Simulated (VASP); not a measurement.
# Sr3Ti2O7 in VASP: relaxation of the atoms with LDA

Aim: the relaxation of the atoms of Sr3Ti2O7 with LDA.

Everything below comes from runs of VASP 6.6.1. Logs are shortened: lines on timing, memory, paths and dates and some standing lists are left out, and cuts for length are marked.

## 1. The slab as given

The cell holds a slab with vacuum, 12 atoms: a = 3.860 Å, b = 3.860 Å, c = 28.852 Å, α = 90.00°, β = 90.00°, γ = 90.00°.

The cell was built by a generator and needn't be a form met in nature.

## 2. Relaxation of the atoms, LDA

File INCAR:

```
SYSTEM = Sr3Ti2O7
PREC = Accurate
ENCUT = 520
EDIFF = 1E-6
ISMEAR = 0
SIGMA = 0.05
LREAL = .FALSE.
LASPH = .TRUE.
NELM = 120
ALGO = Normal
ISIF = 2
LWAVE = .FALSE.
LCHARG = .FALSE.
LDIPOL = .TRUE.
IDIPOL = 3
DIPOL = 0.5 0.5 0.500
IBRION = 2
NSW = 90
EDIFFG = -0.02
KPAR = 4
```

File KPOINTS:

```
regular mesh
0
G
  9 9 1
  0 0 0
```

File POSCAR:

```
Sr3Ti2O7
1.0
    3.8601100000      0.0000000000      0.0000000000
    0.0000000000      3.8601100000      0.0000000000
    0.0000000000      0.0000000000     28.8516774200
Sr O Ti
3 7 2
Direct
    0.0000000000      0.0000000000      0.3662084700
    0.0000000000      0.0000000000      0.5000000000
    0.0000000000      0.0000000000      0.6337915300
    0.5000000000      0.5000000000      0.3662084700
    0.0000000000      0.5000000000      0.4331042400
    0.5000000000      0.0000000000      0.4331042400
    0.5000000000      0.5000000000      0.5000000000
    0.0000000000      0.5000000000      0.5668957600
    0.5000000000      0.0000000000      0.5668957600
    0.5000000000      0.5000000000      0.6337915300
    0.5000000000      0.5000000000      0.4331042400
    0.5000000000      0.5000000000      0.5668957600
```

Potentials or basis: VASP PAW LDA potentials, release 64 (Sr_sv, O, Ti_sv).

Run with:

```
cat potpaw_LDA.64/Sr_sv/POTCAR potpaw_LDA.64/O/POTCAR potpaw_LDA.64/Ti_sv/POTCAR > POTCAR
mpirun -np 4 vasp_std > vasp.out
```

OUTCAR:

```text
SYSTEM = Sr3Ti2O7
   PREC = Accurate
   ENCUT = 520
   EDIFF = 1E-6
   ISMEAR = 0
   LREAL = .FALSE.
   LASPH = .TRUE.
   NELM = 120
   ISIF = 2
   IBRION = 2
   NSW = 90
   EDIFFG = -0.02

 ion  position               nearest neighbor table
   1  0.000  0.000  0.366-   4 2.73   4 2.73   4 2.73   4 2.73   5 2.73   6 2.73   6 2.73   5 2.73
                            11 3.34  11 3.34  11 3.34  11 3.34   2 3.86
   2  0.000  0.000  0.500-   5 2.73   6 2.73   8 2.73   9 2.73   5 2.73   8 2.73   6 2.73   9 2.73
                             7 2.73   7 2.73   7 2.73   7 2.73  12 3.34  11 3.34  11 3.34  11 3.34
   3  0.000  0.000  0.634-  10 2.73  10 2.73  10 2.73  10 2.73   9 2.73   9 2.73   8 2.73   8 2.73
                            12 3.34  12 3.34  12 3.34  12 3.34   2 3.86
   4  0.500  0.500  0.366-  11 1.93   1 2.73   1 2.73   1 2.73   1 2.73
   5  0.000  0.500  0.433-  11 1.93  11 1.93   2 2.73   2 2.73   1 2.73   1 2.73
   6  0.500  0.000  0.433-  11 1.93  11 1.93   2 2.73   2 2.73   1 2.73   1 2.73
   7  0.500  0.500  0.500-  11 1.93  12 1.93   2 2.73   2 2.73   2 2.73   2 2.73
   8  0.000  0.500  0.567-  12 1.93  12 1.93   2 2.73   2 2.73   3 2.73   3 2.73
   9  0.500  0.000  0.567-  12 1.93  12 1.93   2 2.73   2 2.73   3 2.73   3 2.73
  10  0.500  0.500  0.634-  12 1.93   3 2.73   3 2.73   3 2.73   3 2.73
  11  0.500  0.500  0.433-   7 1.93   6 1.93   5 1.93   6 1.93   5 1.93   4 1.93   2 3.34   2 3.34
                             2 3.34   2 3.34   1 3.34   1 3.34   1 3.34   1 3.34
  12  0.500  0.500  0.567-   7 1.93   8 1.93   9 1.93   9 1.93   8 1.93  10 1.93   2 3.34   2 3.34
                             2 3.34   2 3.34   3 3.34   3 3.34   3 3.34   3 3.34

  LATTYP: Found a simple tetragonal cell.
 ALAT       =     3.8601100000
 C/A-ratio  =     7.4743148304

  Lattice vectors:

 A1 = (   3.8601100000,   0.0000000000,   0.0000000000)
 A2 = (   0.0000000000,   3.8601100000,   0.0000000000)
 A3 = (   0.0000000000,   0.0000000000,  28.8516774200)

Analysis of symmetry for initial positions (statically):
=====================================================================
 Subroutine PRICEL returns:
 Original cell was already a primitive cell.

 Routine SETGRP: Setting up the symmetry group for a
 simple tetragonal supercell.

 Subroutine GETGRP returns: Found 16 space group operations
 (whereof 16 operations were pure point group operations)
 out of a pool of 16 trial point group operations.

The static configuration has the point symmetry D_4h.

Analysis of symmetry for dynamics (positions and initial velocities):
=====================================================================
 Subroutine PRICEL returns:
 Original cell was already a primitive cell.

 Routine SETGRP: Setting up the symmetry group for a
 simple tetragonal supercell.

 Subroutine GETGRP returns: Found 16 space group operations
 (whereof 16 operations were pure point group operations)
[... 164 lines left out ...]

------------------------ aborting loop because EDIFF is reached ----------------------------------------

  FORCE on cell =-STRESS in cart. coord.  units (eV):
  Direction    XX          YY          ZZ          XY          YZ          ZX
  --------------------------------------------------------------------------------------
  -------------------------------------------------------------------------------------
  Total       -5.7466644     -5.7466644     -1.7265721      0.0000000      0.0000000      0.0000000
  in kB      -21.4168694    -21.4168694     -6.4346490      0.0000000      0.0000000      0.0000000
  external PRESSURE =     -16.4227960 kB  Pullay stress =       0.0000000 kB
[... 119 lines left out ...]
  FREE ENERGIE OF THE ION-ELECTRON SYSTEM (eV)
  ---------------------------------------------------
  free  energy   TOTEN  =      -100.4163418467 eV

  energy  without entropy=     -100.4163418467  energy(sigma->0) =     -100.41634185

[... ionic steps 4 to 9 ...]

--------------------------------------- Ionic step       10  -------------------------------------------

 number of electron      96.0000026 magnetization

------------------------ aborting loop because EDIFF is reached ----------------------------------------
[... 35 lines left out ...]
  FREE ENERGIE OF THE ION-ELECTRON SYSTEM (eV)
  ---------------------------------------------------
  free  energy   TOTEN  =      -100.4662989345 eV

  energy  without entropy=     -100.4662989345  energy(sigma->0) =     -100.46629893

 dipolmoment           0.000000      0.000000      0.000000 electrons x Angstroem

--------------------------------------- Ionic step       11  -------------------------------------------

 number of electron      96.0000024 magnetization

------------------------ aborting loop because EDIFF is reached ----------------------------------------
[... 41 lines left out ...]
--------------------------------------- Ionic step       12  -------------------------------------------

 number of electron      96.0000024 magnetization

 dipolmoment           0.000000      0.000000     -0.000000 electrons x Angstroem

 Free energy of the ion-electron system (eV)
  ---------------------------------------------------
  ext. energy  EPLUGINS =         0.00000000
  ---------------------------------------------------
  free energy    TOTEN  =      -100.46679346 eV

  energy without entropy =     -100.46679346  energy(sigma->0) =     -100.46679346

 E-fermi :  -1.3010     XC(G=0):  -4.4732

 val. band max:       -1.6243785951   @ k =   0.4444   0.0000   0.0000
 cond. band min:       0.2983021750   @ k =   0.0000   0.0000   0.0000
 fundamental gap:      1.9226807701
 Fermi energy:        -1.3009834997

 k-point     1 :       0.0000    0.0000    0.0000
  band No.  band energies     occupation
      1     -56.9353      2.00000
      2     -56.9347      2.00000
      3     -34.5028      2.00000
      4     -34.5025      2.00000
      5     -33.8902      2.00000
      6     -33.6668      2.00000
[... 889 lines left out ...]
     56       4.3926      0.00000
     57       4.4722      0.00000

------------------------ aborting loop because EDIFF is reached ----------------------------------------

 vacuum level on the upper side and lower side of the slab       (xc-potential included)        -0.088        -0.088

  FORCE on cell =-STRESS in cart. coord.  units (eV):
  Direction    XX          YY          ZZ          XY          YZ          ZX
  --------------------------------------------------------------------------------------
  -------------------------------------------------------------------------------------
  Total       -3.1736532     -3.1736532     -0.2546024      0.0000000     -0.0000000      0.0000000
  in kB      -11.8276815    -11.8276815     -0.9488612      0.0000000     -0.0000000      0.0000000
  external PRESSURE =      -8.2014081 kB  Pullay stress =       0.0000000 kB
[... 27 lines left out ...]
  FREE ENERGIE OF THE ION-ELECTRON SYSTEM (eV)
  ---------------------------------------------------
  free  energy   TOTEN  =      -100.4667934619 eV

  energy  without entropy=     -100.4667934619  energy(sigma->0) =     -100.46679346

 reached required accuracy - stopping structural energy minimisation

 vacuum level on the upper side and lower side of the slab         2.663         2.663
```

CONTCAR:

```text
Sr3Ti2O7
   1.00000000000000
     3.8601100000000002    0.0000000000000000    0.0000000000000000
     0.0000000000000000    3.8601100000000002    0.0000000000000000
     0.0000000000000000    0.0000000000000000   28.8516774200000015
  Sr              O               Ti
     3     7     2
Direct
     1.0000000000000000    0.0000000000000000    0.3727655212821516
     1.0000000000000000    0.0000000000000000    0.5000000000000000
     1.0000000000000000    0.0000000000000000    0.6272344787178483
     0.5000000000000000    0.5000000000000000    0.3655170278831800
     1.0000000000000000    0.5000000000000000    0.4327877235029604
     0.5000000000000000    0.0000000000000000    0.4327877235029604
     0.5000000000000000    0.5000000000000000    0.5000000000000000
     1.0000000000000000    0.5000000000000000    0.5672122764970396
     0.5000000000000000    0.0000000000000000    0.5672122764970396
     0.5000000000000000    0.5000000000000000    0.6344829721168200
     0.5000000000000000    0.5000000000000000    0.4314681109487947
     0.5000000000000000    0.5000000000000000    0.5685318890512052

  0.00000000E+00  0.00000000E+00  0.00000000E+00
  0.00000000E+00  0.00000000E+00  0.00000000E+00
  0.00000000E+00  0.00000000E+00  0.00000000E+00
  0.00000000E+00  0.00000000E+00  0.00000000E+00
  0.00000000E+00  0.00000000E+00  0.00000000E+00
  0.00000000E+00  0.00000000E+00  0.00000000E+00
  0.00000000E+00  0.00000000E+00  0.00000000E+00
  0.00000000E+00  0.00000000E+00  0.00000000E+00
  0.00000000E+00  0.00000000E+00  0.00000000E+00
  0.00000000E+00  0.00000000E+00  0.00000000E+00
  0.00000000E+00  0.00000000E+00  0.00000000E+00
  0.00000000E+00  0.00000000E+00  0.00000000E+00
```

Run time: 18 min. Hardware: 4 MPI ranks of Intel Xeon Platinum 8488C (Sapphire Rapids), shared host; peak memory 0.6 GiB.

Results:

* Free energy: -100.4668 eV
* Energy gained by relaxing: 30.4 meV/atom
* Ionic steps: 12
* Largest force after relaxing: 0.010 eV/Å
* Band gap on the k mesh: 1.92 eV, indirect (least direct gap 2.10 eV)

Forces in eV/Å, atoms in the order of the input:
```
Sr   0.000  0.000  0.010
Sr   0.000  0.000  0.000
Sr   0.000  0.000 -0.010
O    0.000  0.000  0.009
O    0.000  0.000 -0.004
O    0.000  0.000 -0.004
O    0.000  0.000  0.000
O    0.000  0.000  0.004
O    0.000  0.000  0.004
O    0.000  0.000 -0.009
Ti   0.000  0.000 -0.008
Ti   0.000  0.000  0.008
```

The path:
```
step  energy change (eV)  largest force (eV/Å)  pressure (GPa)
   1              0.0000                1.5575           -1.64
   2             -0.2624                0.8268           -1.71
   3             -0.3141                0.4687           -1.70
   4             -0.3510                0.2779           -1.34
   5             -0.3594                0.1210           -1.05
   6             -0.3606                0.1664           -0.98
   7             -0.3606                0.1357           -1.00
   8             -0.3619                0.0812           -0.97
   9             -0.3631                0.0750           -0.90
  10             -0.3641                0.0521           -0.87
  11             -0.3644                0.0264           -0.84
  12             -0.3645                0.0098           -0.82
```

Final structure:
```xyz
12
Lattice="3.8601 0.0000 0.0000 0.0000 3.8601 0.0000 0.0000 0.0000 28.8517" Properties=species:S:1:pos:R:3 pbc="T T T"
Sr    3.8601    0.0000   10.7549
Sr    3.8601    0.0000   14.4258
Sr    3.8601    0.0000   18.0968
O     1.9301    1.9301   10.5458
O     3.8601    1.9301   12.4867
O     1.9301    0.0000   12.4867
O     1.9301    1.9301   14.4258
O     3.8601    1.9301   16.3650
O     1.9301    0.0000   16.3650
O     1.9301    1.9301   18.3059
Ti    1.9301    1.9301   12.4486
Ti    1.9301    1.9301   16.4031
```
